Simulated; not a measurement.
Cu Kα1 powder pattern (kinematic, no thermal factors).
2θ (°) (relative intensity): 13.18 (4), 25.45 (2), 26.54 (99), 26.60 (100), 30.72 (14), 30.80 (28), 33.62 (2), 34.52 (1), 40.33 (1), 44.04 (19), 44.06 (75), 44.18 (19), 52.13 (15), 52.16 (14), 52.19 (29), 52.28 (29), 54.66 (6), 54.78 (6), 63.99 (6), 64.15 (12), 70.59 (6), 70.59 (11), 70.67 (11), 70.83 (6), 72.69 (5), 72.74 (2), 72.81 (5), 72.95 (2), 80.94 (6), 81.00 (12), 81.04 (6), 81.21 (12), 86.99 (3), 87.02 (3), 87.04 (3), 87.17 (6), 87.27 (3), 87.29 (6)

The pattern is computed from a structure relaxed with DFT PBE, scalar-relativistic, plane waves, PAW. No spin polarisation. Its elements are Cd, S, Zn.

Task: Give the structure.

Result: ZnCd$_{3}$S$_{4}$.
Space group Amm2 (No. 38). a = 4.096 Å, b = 8.218 Å, c = 11.631 Å, α = 90.00°, β = 90.00°, γ = 90.00°
```
atom  site  symmetry       x       y       z
  Zn    2a       mm2  0.0000  0.5000  0.0001
  Cd    2a       mm2  0.0000  0.5000  0.5015
  Cd    4e       m.. 0.5000  0.7475  0.7500
   S    2b       mm2  0.5000  0.5000  0.8869
   S    4d       m.. 0.0000  0.7373  0.1184
   S    2b       mm2  0.5000  0.5000  0.3747
```

A pattern alone doesn't exclude other cells with like lines; this is the one computed.

It was reached by relaxing an invented guess, and it needn't be the stable form of this composition.

Wall time of the runs with 8 atoms in the input, where recorded: PBE cell relaxation, 25 s; PBE single point, 1.7 min. They ran on 4 threads of Arm Neoverse V1. Launch command: `dft run input.yaml --threads 4 --pin off --max-ram 8192MiB --backend cpu --events-out ev --progress --plain --runs-dir out`. Each time covers all that its run computed. The hosts were shared, so the times are rough. The program was a development build.
